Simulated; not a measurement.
Two free-standing sheets computed with an electronic-structure code: CsBr (honeycomb monolayer, relaxed with r2SCAN, a = 5.997 Å); CsCl (honeycomb monolayer, relaxed with r2SCAN, a = 5.708 Å). Levels count from the vacuum; they are Kohn-Sham or hybrid levels of free sheets, without interface dipoles, strain from stacking or quasiparticle shifts. No magnetic order and no zero-point or thermal terms; whether a cell exists isn't addressed.

```csv
level,CsBr valence top (eV),CsBr conduction bottom (eV),CsCl valence top (eV),CsCl conduction bottom (eV)
PBE,-5.49,-1.39,-5.61,-1.25
r2SCAN,-5.76,-0.87,-5.88,-0.72
HSE06,-6.27,-1.15,-6.49,-1.02
HSE06+SOC,-6.16,-1.15,-6.46,-1.02
PBE0,-6.66,-0.85,-6.89,-0.72
```

**Work out the band offsets of the pair with HSE06+SOC.** Valence offset: -6.16 − (-6.46) = 0.30 eV, with CsBr on top. Conduction offset: |-1.15 − (-1.02)| = 0.13 eV, with CsBr lower.

**Which type of alignment is that, and where do carriers collect?** Type I: both edges of CsBr lie inside the gap of CsCl, so electrons and holes collect in CsBr. All levels in the table give this type.

**What is the lattice mismatch?** (5.708 − 5.997)/5.997 = -4.8 %, so a stack forms a moiré pattern or strains both layers.

**Do the edges of CsCl straddle the water redox levels at pH 0, −4.44 and −5.67 eV?** The conduction bottom, -1.02 eV, lies 3.42 eV above H⁺/H₂, and the valence top, -6.46 eV, 0.79 eV below O₂/H₂O: yes, before overpotentials and solvation.

Only the levels marked +SOC include spin-orbit coupling.

Time and hardware: 14 timed runs behind this (inputs of 2 atoms) took 6.8 s to 2 min of wall time each (median 24 s), on 2 threads of AMD EPYC 7R13 (Zen 3), plus one NVIDIA H100 GPU for 10 of the runs. Of these: PBE band structure (2 runs), 7.5 to 8.5 s each on 2 threads; PBE0 single point (2 runs), 77 to 87 s each on one NVIDIA H100 GPU, with 2 threads. This isn't a like-for-like benchmark. The hosts were shared, and the program was a development build.
